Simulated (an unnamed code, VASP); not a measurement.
# SiC in two plane-wave programs

Aim: how closely do two programs agree when they are given the same cell, functional and k mesh? The cell is generated by rule, not measured, and may not be a known phase. The cell is taken from a series of VASP runs on this material, whose earlier steps may have relaxed, scaled or displaced it; both programs get it as it stands.

Program: the unnamed code. Level of theory: plane waves, with VASP 6.6.1 beside it; single point at PBE and band structure at PBE. Results are calculated unless marked as measured.

## (1) Starting point

Symmetry: Imm2, No. 44, orthorhombic system. The conventional cell has a = 3.069 Å, b = 3.221 Å, c = 4.555 Å, α = 90.00°, β = 90.00°, γ = 90.00°. Si has 4 C at 1.92 to 1.96 Å nearest. Nearest to C lie 4 Si at 1.92 to 1.96 Å. Farther neighbours are not listed.

Structure file:

```cif
data_structure
_symmetry_space_group_name_H-M 'Imm2'
_symmetry_Int_Tables_number 44
_cell_length_a 3.0689
_cell_length_b 3.2206
_cell_length_c 4.5546
_cell_angle_alpha 90.000
_cell_angle_beta 90.000
_cell_angle_gamma 90.000
_cell_volume 45.02
loop_
_atom_site_label
_atom_site_type_symbol
_atom_site_symmetry_multiplicity
_atom_site_Wyckoff_symbol
_atom_site_fract_x
_atom_site_fract_y
_atom_site_fract_z
_atom_site_occupancy
Si1 Si 2 a 0.00000 0.00000 0.99860 1
C1 C 2 b 0.50000 0.00000 0.25140 1
```

## (2) VASP: single point, PBE

With cell and atoms fixed, the geometry can't cause a difference; cores, projectors, grids and the points listed under the comparison can.

Lines of VASP's logs that name or quote its potential files are left out.

Input file INCAR:

```
SYSTEM = SiC
PREC = Normal
ENCUT = 440
EDIFF = 1E-06
NELM = 120
ISMEAR = 0
SIGMA = 0.03
LREAL = .FALSE.
ALGO = Normal
GGA = PE
NBANDS = 14
LORBIT = 11
LWAVE = .FALSE.
LCHARG = .FALSE.
KPAR = 4
```

Input file POSCAR:

```
SiC
1.0
    3.2206073520      0.0000000000      0.0000000000
    0.0000000000      4.5546265962      0.0000000000
    0.0000000000      0.0000000000      3.0688506619
Si C
2 2
Direct
    0.0000000000      0.0013993093      0.0000000000
    0.5000000000      0.5013993093      0.5000000000
    0.0000000000      0.7486006907      0.5000000000
    0.5000000000      0.2486006907      0.0000000000
```

Input file KPOINTS:

```
Automatic mesh
0
Gamma
14 10 14
0 0 0
```

Potentials, in the order of the species: Si and C (PBE family, release 64).

Command:

```
> mpirun -np 4 vasp_std
```

Numbers of over 12 decimals in the logs are rounded to 6 here.

What it wrote:

```text
[banner, memory and clock lines left out]
running    4 mpi-ranks, on    1 nodes
 distrk:  each k-point on    1 cores,    4 groups
 distr:  one band on    1 cores,    1 groups

 POSCAR found type information on POSCAR SiC
 POSCAR found :  2 types and       4 ions
 LDA part: xc-table for (Slater+PW92), standard interpolation
 POSCAR, INCAR and KPOINTS ok, starting setup
 FFT: planning ... GRIDC
 FFT: planning ... GRID_SOFT
 FFT: planning ... GRID
 WAVECAR not read
 entering main loop
       N       E                     dE             d eps       ncg     rms          rms(c)
DAV:   1     0.231918121737E+02    0.23192E+02   -0.63895E+03 10792   0.859E+02
DAV:   2    -0.305015561110E+02   -0.53693E+02   -0.48974E+02 15130   0.156E+02
DAV:   3    -0.331653412915E+02   -0.26638E+01   -0.26505E+01 14646   0.330E+01
DAV:   4    -0.331925159098E+02   -0.27175E-01   -0.27167E-01 12372   0.396E+00
DAV:   5    -0.331929214062E+02   -0.40550E-03   -0.40543E-03 14628   0.451E-01    0.113E+01
DAV:   6    -0.299636869081E+02    0.32292E+01   -0.82541E+00 13668   0.170E+01    0.499E+00
DAV:   7    -0.299309683997E+02    0.32719E-01   -0.85469E-01 13956   0.562E+00    0.232E+00
DAV:   8    -0.299161948967E+02    0.14774E-01   -0.44724E-02 12630   0.146E+00    0.526E-01
DAV:   9    -0.299150583629E+02    0.11365E-02   -0.69997E-03 14250   0.575E-01    0.134E-01
DAV:  10    -0.299153276399E+02   -0.26928E-03   -0.95582E-04 13650   0.199E-01    0.597E-02
DAV:  11    -0.299153491161E+02   -0.21476E-04   -0.12397E-04 13740   0.790E-02    0.143E-02
DAV:  12    -0.299153495562E+02   -0.44008E-06   -0.60517E-06 13056   0.180E-02
   1 F= -.29915350E+02 E0= -.29915350E+02  d E =-.304507E-12
```

Parts of OUTCAR (step 2):

```text
ion  position               nearest neighbor table
   1  0.000  0.001  0.000-   3 1.92   3 1.92   4 1.96   4 1.96
   2  0.500  0.501  0.500-   4 1.92   4 1.92   3 1.96   3 1.96
   3  0.000  0.749  0.500-   1 1.92   1 1.92   2 1.96   2 1.96
   4  0.500  0.249  0.000-   2 1.92   2 1.92   1 1.96   1 1.96

  LATTYP: Found a simple orthorhombic cell.
 ALAT       =     3.0688506619
 B/A-ratio  =     1.0494506598
 C/A-ratio  =     1.4841473561

 Subroutine GETGRP returns: Found  4 space group operations
 (whereof  4 operations were pure point group operations)

The static configuration has the point symmetry C_2v.

 Found    384 irreducible k-points:

   k-points           NKPTS =    384   k-points in BZ     NKDIM =    384   number of bands    NBANDS=     14

   dimension x,y,z NGX =    18 NGY =   24 NGZ =   16
   dimension x,y,z NGXF=    36 NGYF=   48 NGZF=   32

   ENCUT  =  440.0 eV  32.34 Ry    5.69 a.u.   5.51  7.79  5.25*2*pi/ulx,y,z

   NELECT =      16.0000    total number of electrons

 k-points in reciprocal lattice and weights: Automatic mesh
   0.00000000  0.00000000  0.00000000       0.001
   0.07142857  0.00000000  0.00000000       0.001
   0.14285714  0.00000000  0.00000000       0.001
   0.21428571  0.00000000  0.00000000       0.001
   0.28571429  0.00000000  0.00000000       0.001
   0.35714286  0.00000000  0.00000000       0.001
   0.42857143  0.00000000  0.00000000       0.001
   0.50000000  0.00000000  0.00000000       0.001
   0.00000000  0.10000000  0.00000000       0.001
[...]
0.42857143  0.50000000  0.50000000       0.001
   0.50000000  0.50000000  0.50000000       0.001

 average (electrostatic) potential at core
       1 -81.5123       2 -81.5123       3 -45.9620       4 -45.9620

 E-fermi :   7.5760

 k-point     1 :       0.0000    0.0000    0.0000
  band No.  band energies     occupation
    ...
      4       3.9617      2.00000
      5       4.7267      2.00000
      6       7.0636      2.00000
      7       7.0662      2.00000
      8       7.4511      2.00000
      9       8.6592      0.00000
     10      11.6272      0.00000
     11      12.1561      0.00000
     12      13.4332      0.00000
     13      14.2868      0.00000
    ...

 k-point     2 :       0.0714    0.0000    0.0000
  band No.  band energies     occupation
    ...
      4       3.6150      2.00000
      5       4.7697      2.00000
      6       6.7159      2.00000
      7       6.9254      2.00000
      8       7.4428      2.00000
      9       9.0211      0.00000
     10      11.8274      0.00000
     11      12.4709      0.00000
     12      13.4403      0.00000
     13      14.3715      0.00000
    ...

 k-point     3 :       0.1429    0.0000    0.0000
  band No.  band energies     occupation
    ...
      4       2.8798      2.00000
      5       4.8968      2.00000
      6       5.8982      2.00000
      7       6.5162      2.00000
      8       7.4116      2.00000
      9       9.7581      0.00000
     10      12.4840      0.00000
     11      13.1471      0.00000
     12      13.4879      0.00000
     13      14.5724      0.00000
    ...

  Total       -5.9046397     -4.8698880     -0.0524978      0.0000000      0.0000000      0.0000000
  in kB     -210.1540041   -173.3258132     -1.8684677      0.0000000      0.0000000      0.0000000
  external PRESSURE =    -128.4494283 kB  Pullay stress =       0.0000000 kB

  energy-cutoff  :      440.00
  volume of cell :       45.02
      direct lattice vectors                 reciprocal lattice vectors
     3.220607352  0.000000000  0.000000000     0.310500440  0.000000000  0.000000000
     0.000000000  4.554626596  0.000000000     0.000000000  0.219556967  0.000000000
     0.000000000  0.000000000  3.068850662     0.000000000  0.000000000  0.325854892

 POSITION                                       TOTAL-FORCE (eV/Angst)
 -----------------------------------------------------------------------------------
      0.00000      0.00637      0.00000        -0.000000      0.000282     -0.000000
      1.61030      2.28369      1.53443        -0.000000      0.000282     -0.000000
      0.00000      3.40960      1.53443         0.000000     -0.000282      0.000000
      1.61030      1.13228      0.00000         0.000000     -0.000282      0.000000
 -----------------------------------------------------------------------------------
    total drift:                                0.000000      0.000079     -0.000001

  FREE ENERGIE OF THE ION-ELECTRON SYSTEM (eV)
  ---------------------------------------------------
  free  energy   TOTEN  =       -29.9153495562 eV

  energy  without entropy=      -29.9153495562  energy(sigma->0) =      -29.91534956

 total charge
# of ion       s       p       d       tot
------------------------------------------
    1        0.703   0.911   0.000   1.614
    2        0.703   0.911   0.000   1.614
    3        0.832   1.632   0.000   2.464
    4        0.832   1.632   0.000   2.464
--------------------------------------------------
tot          3.070   5.086   0.000   8.156

[... 3 further parts left out ...]
```

The run ends at a pressure of -12.84 GPa, with forces up to 2.8e-4 eV/Å.

## (3) the unnamed code: single point, PBE

The unnamed code runs on its default PAW (the set named soft_2) files.

The same cell, functional, mesh and smearing now go to the unnamed code, which takes its cutoff from its data sets.

Input file input.yaml:

```yaml
crystal:
  lattice:
    - [3.220607352, 0.0, 0.0]
    - [0.0, 4.5546265962, 0.0]
    - [0.0, 0.0, 3.0688506619]
  atoms:
    - { symbol: Si, position: [0.0, 0.0013993093, 0.0] }
    - { symbol: Si, position: [0.5, 0.5013993093, 0.5] }
    - { symbol: C, position: [0.0, 0.7486006907, 0.5] }
    - { symbol: C, position: [0.5, 0.2486006907, 0.0] }
hamiltonian:
  xc: pbe
  pseudopotentials: { kind: paw }
kpoints:
  mp_grid: { grid: [14, 10, 14] }
scf:
  occupations: { method: gaussian, width: 0.03 }
  n_extra_bands: 5
output:
  forces: true
  stress: true
  eigenvalues: true
  write_density: true
  write_potential: true
  elf: true
  volumetric_format: npy
```

Command:

```
> dft run input.yaml --threads 8 --pin off --max-ram 18432MiB --backend cpu --events-out ev --progress --plain --runs-dir out
```

What it wrote:

```text
scf.n_extra_bands = 5 over 8 filled bands (N_el = 16.0): the run solves 13 bands
Engine: dft, aarch64-unknown-linux-gnu
Pseudopotentials: kind: paw
Pseudopotential: Si, paw, valence charge 4, recommended cutoff 420 eV (normal), Si.paw
Pseudopotential: C, paw, valence charge 4, recommended cutoff 420 eV (normal), C.paw
Functional definition: PBE
  parameter kappa = 0.804
  parameter beta = 0.066725
  exchange = pbe_x(kappa = kappa, mu = beta*pi^2/3)
  correlation = pbe_c(beta = beta)
Crystal: 4 atoms, lattice volume = 45.016 Å³
Basis set: ecut = 420 eV, 887 PW (Γ), exchange–correlation on 48×64×48 points (8 copies of the dense FFT grid, shifted against one another)
Bands: 13, of which v1, the nominal top of the filled ones, is band 8 counted from 1 (7 counted from 0)
Symmetry: 8 space group operations
Space group: Imm2 (ITA 44), of the structure as read, at distance tolerance 3.6e-5 Å
k-points: 384 of 1960 (time reversal used)
Non-local potential: Si, projectors of the file, l = 0: 2, l = 1: 2, l = 2: 2
Non-local potential: C, projectors of the file, l = 0: 2, l = 1: 2, l = 2: 1
PAW form: soft (Blöchl's): semilocal exchange-correlation on the pseudo side does not see the compensation charge
PAW one-centre angular grid: Si, 110 points (default); XC on 64 Gauss nodes
PAW one-centre angular grid: C, 110 points (default); XC on 64 Gauss nodes
Initial density: superposition of atomic densities (neutral atoms: chi_scale 0, normalization atom), corrected by the library's trained network
Initial wavefunctions: pseudopotential atomic-orbital guess
Functional: x = pbe(κ = 0.804, μ = 0.219515), c = pbe(β = 0.066725)
SCF iter   1: F=—  HF=-1774.108967 eV  |F-HF|=—  |Δ(HF+E_count)|=         —  Δρ=3.01e-3  dr2=4.84e-3  ethr=1.77e-3  ⟨swp⟩=5.9  Hψ=33219  notcnv=0
preconditioner: auto → none  [insulator: Δε(μ)=1.073 eV  Ē_g=11.865 eV  σ=0.030 eV  W_gap=1.00  n_scr=6 (ndim 8)  ℏωp=22.1 eV  f_vac=0.000  D(μ)=0.00/eV (n_scr^D=0)  ε∞_Penn≈4.5]
SCF iter   2: F=—  HF=-1774.108475 eV  |F-HF|=—  |Δ(HF+E_count)|=   4.92e-4  Δρ=1.16e-3  dr2=4.82e-4  ethr=3.02e-5  ⟨swp⟩=2.7  Hψ=12202  notcnv=0  defer=302
SCF iter   3: F=—  HF=-1774.108411 eV  |F-HF|=—  |Δ(HF+E_count)|=   6.34e-5  Δρ=4.07e-4  dr2=2.56e-5  ethr=3.01e-6  ⟨swp⟩=2.0  Hψ=6994  notcnv=0  defer=302
SCF iter   4: F=—  HF=-1774.108494 eV  |F-HF|=—  |Δ(HF+E_count)|=   8.25e-5  Δρ=4.58e-5  dr2=8.88e-7  ethr=1.60e-7  ⟨swp⟩=2.1  Hψ=7362  notcnv=0  defer=302
iter 5 did not close the SCF: its close was put off for the readings that it lacked (scf_convergence_deferred on its scf_iter line)
SCF iter   5: F=-1774.108494 eV  HF=-1774.108494 eV  |F-HF|=1.01e-8  |Δ(HF+E_count)|=   3.00e-7  Δρ=5.53e-6  dr2=8.29e-9  ethr=5.55e-9  ⟨swp⟩=2.0  Hψ=6994  notcnv=0  defer=302
SCF iter   6: F=-1774.108494 eV  HF=-1774.108494 eV  |F-HF|=1.91e-10  |Δ(HF+E_count)|=   1.35e-8  Δρ=6.65e-7  dr2=1.24e-10  ethr=5.18e-11  ⟨swp⟩=8.5  Hψ=33854  notcnv=0
SCF 1 converged in 6 iterations: F = -1774.108494 eV  dr2 = 1.24e-10
  greatest PAW one-centre occupation: 0.637 electrons in one spin orbital (limit 2), on the C atom at site 3 (counted from 0), in its partial waves of l = 0
SCF converged after 6 iterations
Free energy (F): -1774.108494 eV
Harris-Foulkes:  -1774.108494 eV  (|F-HF|=1.91e-10)
Internal energy: -1774.108494 eV  (E = F + TS)
E sigma→0 (E₀):  -1774.108494 eV
Fermi energy:    9.263386 eV
--- Per-component energies (eV) ---
  E_band       = 44.464753
  E_kinetic    = 262.695242
  E_local      = -219.243638  (includes V_loc(G=0)·N_el)
  E_nonlocal   = 101.826041
  E_hartree    = 65.864101
  E_xc         = -208.078605
  E_vxc        = -214.917050  (∫ρ·V_xc dr)
  E_paw        = -1223.413117  (= ΣΔE_a)
  E_vpaw       = -17.624012  (= ΣTr[D̂ρ^β])
  E_aug_tail   = 0.000026  (compensation charges beyond the density's cutoff)
  E_ewald      = -553.758544
  E_smearing   = -0.000000  (= −TS)
  E_closure    = 0.000000  (closes the sum)
  Σ components = -1774.108494   (vs F -1774.108494, Δ=0.00e0)
--- Forces (eV/Å), atoms counted from 1 ---
  atom   1  Si     0.00000000    -0.00024576     0.00000000
  atom   2  Si     0.00000000    -0.00024576     0.00000000
  atom   3  C     -0.00000000     0.00023848    -0.00000000
  atom   4  C     -0.00000000     0.00023848    -0.00000000
  max |Σ_I F_I| component: 1.46e-5 eV/Å
--- Stress (GPa, compression-positive) ---
      -20.707767       0.000000       0.000000
        0.000000     -17.060428      -0.000000
        0.000000      -0.000000       0.036930
  P = ⅓ Tr σ = -12.5771 GPa (-125.771 kbar)
--- Band table (eV; the first three rows and the last of 384) ---
  k-point 0: bands = [... 4 lower, 5.9873, 8.3269, 8.3308, 8.7100, 9.9235, 12.8909, 13.4080, 14.6986, ... 1 higher]
  k-point 1: bands = [... 4 lower, 5.5620, 8.2163, 8.3305, 8.3650, 10.1434, 13.2997, 13.5060, 14.7471, ... 1 higher]
  k-point 2: bands = [... 4 lower, 5.4297, 7.5134, 7.8954, 8.3214, 10.5637, 13.7275, 14.3967, 14.8890, ... 1 higher]
  k-point 383: bands = [... 4 lower, 3.8771, 3.8771, 4.0931, 4.0931, 13.3423, 13.3423, 16.8057, 16.8057, ... 1 higher]
```

It took 3.8 s on 8 threads of Arm Neoverse V2, shared host; peak memory 0.59 GiB.

In the SCF lines HF is the Harris–Foulkes energy and dr2 the Hartree energy of the density residual, in eV; the loop may stop once dr2 is under the threshold and the program's other checks hold. Hψ counts applications of the Hamiltonian.

The run ends at a pressure of -12.58 GPa, with forces up to 2.5e-4 eV/Å.

## (4) Differences

Known differences besides the potentials themselves: the cutoff is 420 eV in the unnamed code and 440 eV in VASP (PREC = Normal); VASP leaves aspherical gradient terms in its spheres out (LASPH is not set), the unnamed code keeps them. Total energies have different zeros and are not compared.

The two programs side by side:

```csv
quantity,unnamed code,VASP,difference
pressure (GPa),-12.58,-12.84,+0.27
pressure without the unnamed code's Pulay correction (GPa),-12.84,-12.84,+0.01
gap on the k mesh (eV),1.107,1.102,+0.005
```

A gap on the mesh is an upper bound, since the band edges may lie between its points. The unnamed code's pressure holds a Pulay correction of 0.26 GPa; VASP's holds none.

(Part 1 of 2 ends here.)

[Lines on the potential files, build, host, timing and source positions are cut from VASP's logs without a mark.]

[Logs are printed without paths, hosts, clocks, repeated set-up lines and the standing remarks that a program may print on its own settings, such as how far it seeks lower states.]

[Hosts, paths, dates, database ids (printed as entryN), source tags and the programs' standing remarks are cut or masked in the printed files.]
